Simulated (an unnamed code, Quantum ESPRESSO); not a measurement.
# Thickness dependence of 2H-MoS2, part 2 of 7

Wanted: polarisability and band edges of 2H-MoS2, layer by layer.

Quantum ESPRESSO 7.5; plane-wave DFT, PBE, GBRV ultrasoft pseudopotentials; geometry by the unnamed code with PAW datasets.

So far: The structure; Relaxation with the unnamed code, 1 layer.

## Step 3: SCF with pw.x, 1 layer: no field

The zero-field run is the reference. tefield and dipfield are on already, so that all runs share k-points and boundary.

Level of this step: plane-wave DFT, PBE, GBRV ultrasoft pseudopotentials (Quantum ESPRESSO 7.5).

Input file n1.f0.in:

```
&control
  prefix = 'n1.f0'
  outdir = './out'
  pseudo_dir = './pseudo'
  calculation = 'scf'
  tprnfor = .true.
  tefield = .true.
  dipfield = .true.
/
&system
  ibrav = 0
  nat = 3
  ntyp = 2
  ecutwfc = 40
  ecutrho = 200
  occupations = 'smearing'
  smearing = 'fd'
  degauss = 0.004
  edir = 3
  emaxpos = 0.97
  eopreg = 0.04
  eamp = 0.0
  nbnd = 17
/
&electrons
  conv_thr = 1e-09
  mixing_beta = 0.4
  electron_maxstep = 120
  mixing_mode = 'plain'
/
ATOMIC_SPECIES
  S   32.0600  s_pbe_v1.4.uspp.F.UPF
  Mo  95.9500  mo_pbe_v1.uspp.F.UPF
CELL_PARAMETERS angstrom
  3.18485646550627 -0.00000000000000 0.00000000000000
  -1.59242823275313 2.75816660653554 -0.00000000000000
  0.00000000000000 0.00000000000000 20.26259773800000
ATOMIC_POSITIONS crystal
  S   0.333333333333 0.666666666667 0.422864056167
  Mo  -0.000000000000 -0.000000000000 0.499999997446
  S   0.333333333333 0.666666666667 0.577135946387
K_POINTS automatic
  12 12 1 0 0 0
```

Started as:

```bash
OMP_NUM_THREADS=1 mpirun -n 4 pw.x -nk 4 -in n1.f0.in > n1.f0.out
```

The log of the run:

```text
Program PWSCF v.7.5 starts
[citation notice left out]

     Parallel version (MPI & OpenMP), running on       4 processor cores
     Number of MPI processes:                 4
     Threads/MPI process:                     1

     MPI processes distributed on     1 nodes
[...]
Current dimensions of program PWSCF are:
     Max number of different atomic species (ntypx) = 10
     Max number of k-points (npk) =  40000
     Max angular momentum in pseudopotentials (lmaxx) =  4
     Presently no symmetry can be used with electric field

     K-points division:     npool     =       4
     Subspace diagonalization in iterative solution of the eigenvalue problem:
     a serial algorithm will be used

     G-vector sticks info
     --------------------
     sticks:   dense  smooth     PW     G-vecs:    dense   smooth      PW
     Sum         499     397    139                57491    40883    8063

     Using Slab Decomposition

     bravais-lattice index     =            0
     lattice parameter (alat)  =       6.0185  a.u.
     unit-cell volume          =    1201.1634 (a.u.)^3
     number of atoms/cell      =            3
     number of atomic types    =            2
     number of electrons       =        26.00
     number of Kohn-Sham states=           17
     kinetic-energy cutoff     =      40.0000  Ry
     charge density cutoff     =     200.0000  Ry
     scf convergence threshold =      1.0E-09
     mixing beta               =       0.4000
     number of iterations used =            8  plain     mixing
     Exchange-correlation= SLA  PW   PBE  PBE
                           (   1   4   3   4   0   0   0)

     celldm(1)=   6.018506  celldm(2)=   0.000000  celldm(3)=   0.000000
     celldm(4)=   0.000000  celldm(5)=   0.000000  celldm(6)=   0.000000

     crystal axes: (cart. coord. in units of alat)
               a(1) = (   1.000000  -0.000000   0.000000 )
               a(2) = (  -0.500000   0.866025  -0.000000 )
               a(3) = (   0.000000   0.000000   6.362170 )

     reciprocal axes: (cart. coord. in units 2 pi/alat)
               b(1) = (  1.000000  0.577350 -0.000000 )
               b(2) = (  0.000000  1.154701 -0.000000 )
               b(3) = (  0.000000  0.000000  0.157179 )

     PseudoPot. # 1 for S  read from file:
     ./pseudo/s_pbe_v1.4.uspp.F.UPF
     Pseudo is Ultrasoft + core correction, Zval =  6.0
     Generated by new atomic code, or converted to UPF format
     Using radial grid of  907 points,  6 beta functions with:
                l(1) =   0
                l(2) =   0
                l(3) =   1
                l(4) =   1
                l(5) =   2
                l(6) =   2
     Q(r) pseudized with  8 coefficients,  rinner =    1.300   1.300   1.300
                                                       1.300   1.300

     PseudoPot. # 2 for Mo read from file:
     ./pseudo/mo_pbe_v1.uspp.F.UPF
     Pseudo is Ultrasoft + core correction, Zval = 14.0
     Generated by new atomic code, or converted to UPF format
     Using radial grid of  889 points,  6 beta functions with:
                l(1) =   0
                l(2) =   0
                l(3) =   1
                l(4) =   1
                l(5) =   2
                l(6) =   2
     Q(r) pseudized with  6 coefficients,  rinner =    1.000   1.000   1.000
                                                       1.000   1.000

     atomic species   valence    mass     pseudopotential
     S                 6.00    32.06000     S ( 1.00)
     Mo               14.00    95.95000     Mo( 1.00)

     No symmetry found

   Cartesian axes

     site n.     atom                  positions (alat units)
         1        S      tau(   1) = (  -0.0000000   0.5773503   2.6903329  )
         2        Mo     tau(   2) = (   0.0000000   0.0000000   3.1810849  )
         3        S      tau(   3) = (  -0.0000000   0.5773503   3.6718369  )

     number of k points=    74  Fermi-Dirac smearing, width (Ry)=  0.0040
                       cart. coord. in units 2pi/alat
        k(    1) = (   0.0000000   0.0000000   0.0000000), wk =   0.0138889
        k(    2) = (   0.0000000   0.0962250   0.0000000), wk =   0.0277778
        k(    3) = (   0.0000000   0.1924501   0.0000000), wk =   0.0277778
        k(    4) = (   0.0000000   0.2886751   0.0000000), wk =   0.0277778
        k(    5) = (   0.0000000   0.3849002   0.0000000), wk =   0.0277778
        k(    6) = (   0.0000000   0.4811252   0.0000000), wk =   0.0277778
        k(    7) = (   0.0000000  -0.5773503   0.0000000), wk =   0.0138889
        k(    8) = (   0.0833333   0.0481125   0.0000000), wk =   0.0277778
        k(    9) = (   0.0833333   0.1443376   0.0000000), wk =   0.0277778
        k(   10) = (   0.0833333   0.2405626   0.0000000), wk =   0.0277778
[...]
k(   74) = (  -0.5000000  -0.8660254   0.0000000), wk =   0.0138889

     Dense  grid:    57491 G-vectors     FFT dimensions: (  27,  27, 180)

     Smooth grid:    40883 G-vectors     FFT dimensions: (  25,  25, 160)

     Initial potential from superposition of free atoms

     starting charge      25.9989, renormalised to      26.0000

     negative rho (up, down):  2.854E-03 0.000E+00

     Adding external electric field

     Computed dipole along edir(3) :
        Dipole                0.0000 Ry au,          0.0000 Debye
        Dipole field          0.0000 Ry au,

        Potential amp.       -0.0000 Ry
        Total length         36.7591 bohr

     Starting wfcs are   21 randomized atomic wfcs

     Self-consistent Calculation

     iteration #  1     ecut=    40.00 Ry     beta= 0.40
     Davidson diagonalization with overlap
     ethr =  1.00E-02,  avg # of iterations =  2.1

     Threshold (ethr) on eigenvalues was too large:
     Diagonalizing with lowered threshold

     Davidson diagonalization with overlap
     ethr =  3.01E-04,  avg # of iterations =  3.1

     negative rho (up, down):  2.894E-03 0.000E+00

     Adding external electric field

     Computed dipole along edir(3) :
        Dipole                0.0000 Ry au,          0.0001 Debye
        Dipole field          0.0000 Ry au,

        Potential amp.       -0.0000 Ry
        Total length         36.7591 bohr

     total energy              =    -187.71505923 Ry
     estimated scf accuracy    <       0.10624227 Ry

     iteration #  2     ecut=    40.00 Ry     beta= 0.40
[...]
negative rho (up, down):  2.881E-03 0.000E+00

[...]
Dipole               -0.0001 Ry au,         -0.0002 Debye
[...]
total energy              =    -187.72080527 Ry
     estimated scf accuracy    <       0.04516673 Ry

     iteration #  3     ecut=    40.00 Ry     beta= 0.40
[...]
negative rho (up, down):  2.904E-03 0.000E+00

[...]
Dipole                0.0001 Ry au,          0.0001 Debye
[...]
total energy              =    -187.72911554 Ry
     estimated scf accuracy    <       0.02235732 Ry

     iteration #  4     ecut=    40.00 Ry     beta= 0.40
[...]
negative rho (up, down):  2.901E-03 0.000E+00

[...]
Dipole               -0.0005 Ry au,         -0.0013 Debye
[...]
total energy              =    -187.73161328 Ry
     estimated scf accuracy    <       0.00107922 Ry

     iteration #  5     ecut=    40.00 Ry     beta= 0.40
[...]
negative rho (up, down):  2.891E-03 0.000E+00

[...]
Dipole                0.0024 Ry au,          0.0060 Debye
[...]
total energy              =    -187.73173270 Ry
     estimated scf accuracy    <       0.00014087 Ry

     iteration #  6     ecut=    40.00 Ry     beta= 0.40
[...]
negative rho (up, down):  2.888E-03 0.000E+00

[...]
Dipole               -0.0010 Ry au,         -0.0026 Debye
[...]
total energy              =    -187.73176347 Ry
     estimated scf accuracy    <       0.00003775 Ry

     iteration #  7     ecut=    40.00 Ry     beta= 0.40
[...]
negative rho (up, down):  2.885E-03 0.000E+00

[...]
Dipole               -0.0000 Ry au,         -0.0001 Debye
[...]
total energy              =    -187.73176705 Ry
     estimated scf accuracy    <       0.00002068 Ry

     iteration #  8     ecut=    40.00 Ry     beta= 0.40
[...]
negative rho (up, down):  2.883E-03 0.000E+00

[...]
Dipole                0.0001 Ry au,          0.0003 Debye
[...]
total energy              =    -187.73176876 Ry
     estimated scf accuracy    <       0.00000105 Ry

     iteration #  9     ecut=    40.00 Ry     beta= 0.40
[...]
negative rho (up, down):  2.882E-03 0.000E+00

[...]
Dipole                0.0000 Ry au,          0.0000 Debye
[...]
total energy              =    -187.73176958 Ry
     estimated scf accuracy    <       0.00000080 Ry

     iteration # 10     ecut=    40.00 Ry     beta= 0.40
[...]
negative rho (up, down):  2.882E-03 0.000E+00

[...]
Dipole                0.0000 Ry au,          0.0000 Debye
[...]
total energy              =    -187.73176967 Ry
     estimated scf accuracy    <       0.00000003 Ry

     iteration # 11     ecut=    40.00 Ry     beta= 0.40
[...]
negative rho (up, down):  2.882E-03 0.000E+00

[...]
Dipole                0.0000 Ry au,          0.0000 Debye
[...]
total energy              =    -187.73176967 Ry
     estimated scf accuracy    <          9.9E-09 Ry

     iteration # 12     ecut=    40.00 Ry     beta= 0.40
[...]
negative rho (up, down):  2.882E-03 0.000E+00

[...]
Dipole                0.0000 Ry au,          0.0001 Debye
[...]
End of self-consistent calculation

          k = 0.0000 0.0000 0.0000 (  5033 PWs)   bands (ev):

   -61.9451 -36.0741 -35.8714 -35.8714 -15.1195 -13.8180  -6.6377  -3.6500
    -3.6500  -2.8129  -2.5488  -2.5488  -1.0451   1.7071   1.7071   1.9547
     1.9547

          k = 0.0000 0.0962 0.0000 (  5083 PWs)   bands (ev):

   -61.9426 -36.0692 -35.8966 -35.8771 -15.0176 -13.7760  -6.5212  -3.8776
    -3.5436  -3.3034  -2.7110  -2.2148  -1.0972   1.5742   1.6789   1.8396
     1.8857

          k = 0.0000 0.1925 0.0000 (  5097 PWs)   bands (ev):

   -61.9359 -36.0557 -35.9651 -35.8928 -14.7280 -13.6569  -6.2281  -4.4004
    -3.9471  -3.2471  -3.0934  -2.1236  -1.3312   1.2499   1.5211   1.5715
     2.2955

          k = 0.0000 0.2887 0.0000 (  5112 PWs)   bands (ev):

   -61.9267 -36.0574 -36.0372 -35.9141 -14.2996 -13.4821  -6.0171  -4.8462
    -4.6005  -3.5223  -2.8310  -2.3653  -1.7599   1.1238   1.3044   1.8452
     2.7199

          k = 0.0000 0.3849 0.0000 (  5138 PWs)   bands (ev):

   -61.9174 -36.1485 -36.0187 -35.9353 -13.8198 -13.2900  -6.2610  -5.2039
    -4.9338  -3.8834  -2.6612  -2.4140  -2.0067   1.1599   1.2872   2.3333
     3.0291

          k = 0.0000 0.4811 0.0000 (  5144 PWs)   bands (ev):

   -61.9107 -36.2143 -36.0050 -35.9508 -13.4214 -13.1358  -6.6335  -5.6448
    -5.0234  -4.1179  -2.8492  -2.1240  -1.8383   1.1577   1.5508   2.6936
     3.1982

[...]
the Fermi energy is    -0.1929 ev

!    total energy              =    -187.73176968 Ry
     estimated scf accuracy    <          3.4E-10 Ry
     smearing contrib. (-TS)   =      -0.00000000 Ry
     internal energy E=F+TS    =    -187.73176967 Ry

     The total energy is F=E-TS. E is the sum of the following terms:
     one-electron contribution =   -1136.78765132 Ry
     hartree contribution      =     568.71143829 Ry
     xc contribution           =     -36.26783197 Ry
     ewald contribution        =     416.61227532 Ry
     electric field correction =       0.00000000 Ry

     convergence has been achieved in  12 iterations

     negative rho (up, down):  2.882E-03 0.000E+00

     Forces acting on atoms (cartesian axes, Ry/au):

     atom    1 type  1   force =    -0.00000001   -0.00000002    0.00091295
     atom    2 type  2   force =     0.00000003    0.00000003    0.00000285
     atom    3 type  1   force =    -0.00000002   -0.00000002   -0.00091579

     Total force =     0.001293     Total SCF correction =     0.000079

[...]
=------------------------------------------------------------------------------=
   JOB DONE.
=------------------------------------------------------------------------------=
```

Read from the output:

* free energy: -2554.2208 eV
* Fermi energy: -0.1929 eV
* dipole along the normal: 2.08e-5 e·Å
* valence top, on the run's zero: -1.045 eV
* conduction bottom, on the run's zero: 0.6125 eV
* gap by band count: 1.658 eV

The run needed 12 iterations to bring the estimated error under 1e-09 Ry; the largest force on any atom, held or free, is 0.02 eV/Å.

## Step 4: Potential by pp.x, 1 layer

plot_num = 11 writes the bare and Hartree potential. It leaves out exchange and correlation, which fade slowly, so it flattens close to the surface.

Input file n1.f0.pot.in:

```
&inputpp
  prefix = 'n1.f0'
  outdir = './out'
  filplot = 'n1.f0.pot.dat'
  plot_num = 11
/
```

Started as:

```bash
OMP_NUM_THREADS=1 mpirun -n 4 pp.x -in n1.f0.pot.in > n1.f0.pot.out
```

The log of the run:

```text
[banner, memory and clock lines left out]
Program POST-PROC v.7.5 starts

          URL

     ./out/n1.f0.save/

     IMPORTANT: XC functional enforced from input :
     Exchange-correlation= PBE
                           (   1   4   3   4   0   0   0)
     Any further DFT definition will be discarded
     Please, verify this is what you really want

     negative rho (up, down):  2.882E-03 0.000E+00

     Adding external electric field

     Computed dipole along edir(3) :
        Dipole                0.0000 Ry au,          0.0001 Debye
        Dipole field          0.0000 Ry au,

        Potential amp.       -0.0000 Ry
        Total length         36.7591 bohr

     Calling punch_plot, plot_num =  11

     Adding external electric field

     Computed dipole along edir(3) :
        Dipole                0.0000 Ry au,          0.0001 Debye
        Dipole field          0.0000 Ry au,

        Potential amp.       -0.0000 Ry
        Total length         36.7591 bohr

     Writing data to file  n1.f0.pot.dat
     Message from routine chdens:
     namelist plot not found or invalid, exiting
```

Numbers from this step:

| Item | Value |
| --- | --- |
| slope of the potential above | 2.75e-5 eV/Å |
| upper vacuum line continued to the top atoms, over the valence top | 5.941 eV |
| slope of the potential below | -2.65e-5 eV/Å |
| lower vacuum line continued to the bottom atoms, over the valence top | 5.942 eV |
| vacuum level at the upper face over the valence top of the mesh | 5.941 eV |
| vacuum level at the lower face over the valence top of the mesh | 5.942 eV |

Electrostatic potential energy of an electron, with the sawtooth; zero at the highest filled level of the SCF mesh. Potential energy, planar mean against z:

```csv
z (Å),"potential energy, planar mean (eV)"
0.0,5.94
0.5,5.94
1.0,5.94
1.5,5.94
2.0,5.94
2.5,5.94
3.0,5.94
3.5,5.94
4.0,5.94
4.5,5.94
5.0,5.94
5.5,5.94
6.0,5.92
6.5,5.86
7.0,5.57
7.5,4.16
8.0,-2.35
8.5,-12.7
9.0,-8.38
9.5,-9.25
10.0,-25.6
10.5,-18.3
11.0,-5.75
11.5,-12.1
12.0,-8.98
12.5,1.93
13.0,5.10
13.5,5.77
14.0,5.90
14.5,5.93
15.0,5.94
15.5,5.94
16.0,5.94
16.5,5.94
17.0,5.94
17.5,5.94
18.0,5.94
18.5,5.94
19.0,5.94
19.5,5.94
20.0,5.94
```

## Step 5: SCF with pw.x, 1 layer: field 0.1 V/Å

eamp is the field in Hartree atomic units (1 a.u. = 51.42 V/Å). With dipfield on, it is the field in the vacuum beside an isolated sheet. The run starts from the density of the one before.

n1.f1.in is the input of step 3 with these lines changed:

```diff
@@ -1,3 +1,3 @@
 &control
-  prefix = 'n1.f0'
+  prefix = 'n1.f1'
   outdir = './out'
@@ -21,3 +21,3 @@
   eopreg = 0.04
-  eamp = 0.0
+  eamp = 0.00194469
   nbnd = 17
@@ -29,2 +29,3 @@
   mixing_mode = 'plain'
+  startingpot = 'file'
 /
```

Started as:

```bash
cp -r out/n1.f0.save out/n1.f1.save
OMP_NUM_THREADS=1 mpirun -n 4 pw.x -nk 4 -in n1.f1.in > n1.f1.out
```

The log of the run:

```text
[banner, memory and clock lines left out]
Program PWSCF v.7.5 starts
[...]
number of electrons       =        26.00
     number of Kohn-Sham states=           17
     kinetic-energy cutoff     =      40.0000  Ry
     charge density cutoff     =     200.0000  Ry
[...]
number of k points=    74  Fermi-Dirac smearing, width (Ry)=  0.0040
[...]
Dense  grid:    57491 G-vectors     FFT dimensions: (  27,  27, 180)
[...]
The initial density is read from file :
[...]
negative rho (up, down):  2.882E-03 0.000E+00
[...]
Starting wfcs are   21 randomized atomic wfcs
[...]
negative rho (up, down):  2.881E-03 0.000E+00
[...]
estimated scf accuracy    <       0.00795118 Ry
[...]
negative rho (up, down):  2.882E-03 0.000E+00
[...]
estimated scf accuracy    <       0.08884076 Ry
[...]
negative rho (up, down):  2.881E-03 0.000E+00
[...]
estimated scf accuracy    <       0.00007054 Ry
[...]
negative rho (up, down):  2.881E-03 0.000E+00
[...]
estimated scf accuracy    <       0.00002154 Ry
[...]
negative rho (up, down):  2.881E-03 0.000E+00
[...]
estimated scf accuracy    <       0.00000624 Ry
[...]
negative rho (up, down):  2.881E-03 0.000E+00
[...]
estimated scf accuracy    <       0.00000008 Ry
[...]
negative rho (up, down):  2.881E-03 0.000E+00
[...]
estimated scf accuracy    <       0.00000011 Ry
[...]
negative rho (up, down):  2.881E-03 0.000E+00
[...]
estimated scf accuracy    <          9.1E-09 Ry
[...]
negative rho (up, down):  2.881E-03 0.000E+00
[...]
Computed dipole along edir(3) :
        Dipole                0.0467 Ry au,          0.1187 Debye
        Dipole field          0.0005 Ry au,
        E field amplitude [Ha a.u.]:  1.9447E-03
        Potential amp.        0.1071 Ry
        Total length         36.7591 bohr
[...]
the Fermi energy is    -0.1781 ev
!    total energy              =    -187.73186064 Ry
     estimated scf accuracy    <          9.3E-10 Ry
     smearing contrib. (-TS)   =      -0.00000000 Ry
     internal energy E=F+TS    =    -187.73186064 Ry
[...]
one-electron contribution =   -1136.78699754 Ry
     hartree contribution      =     568.71083544 Ry
     xc contribution           =     -36.26781510 Ry
     ewald contribution        =     416.61227532 Ry
     electric field correction =      -0.00015876 Ry
     convergence has been achieved in   9 iterations
     negative rho (up, down):  2.881E-03 0.000E+00
[...]
Total force =     0.001346     Total SCF correction =     0.000141
[...]
```

Numbers from this step:

- free energy: -2554.2221 eV
- Fermi energy: -0.1781 eV
- dipole along the normal: 0.02471 e·Å
- valence top, on the run's zero: -1.030 eV
- conduction bottom, on the run's zero: 0.6273 eV

## Step 6: Potential by pp.x, 1 layer

Input file n1.f1.pot.in:

```
&inputpp
  prefix = 'n1.f1'
  outdir = './out'
  filplot = 'n1.f1.pot.dat'
  plot_num = 11
/
```

Started as:

```bash
OMP_NUM_THREADS=1 mpirun -n 4 pp.x -in n1.f1.pot.in > n1.f1.pot.out
```

Numbers from this step:

| Property | Result |
| --- | --- |
| slope of the potential above | 0.1000 eV/Å |
| upper vacuum line continued to the top atoms, over the valence top | 5.844 eV |
| slope of the potential below | 0.09997 eV/Å |
| lower vacuum line continued to the bottom atoms, over the valence top | 6.040 eV |

The slope in the vacuum is 0.100 eV/Å for an applied 0.10 V/Å, as it should be.

(Part 2 of 7 ends here.)

[Logs are printed without paths, hosts, clocks, repeated set-up lines and the standing remarks that a program may print on its own settings, such as how far it seeks lower states.]

[Hosts, paths, dates, database ids (printed as entryN), source tags and the programs' standing remarks are cut or masked in the printed files.]

[Maps of the electrostatic potential energy from the unnamed code leave out the sawtooth potential of an applied field or a dipole correction, so their vacuum need not be flat; planar profiles and work functions include it.]
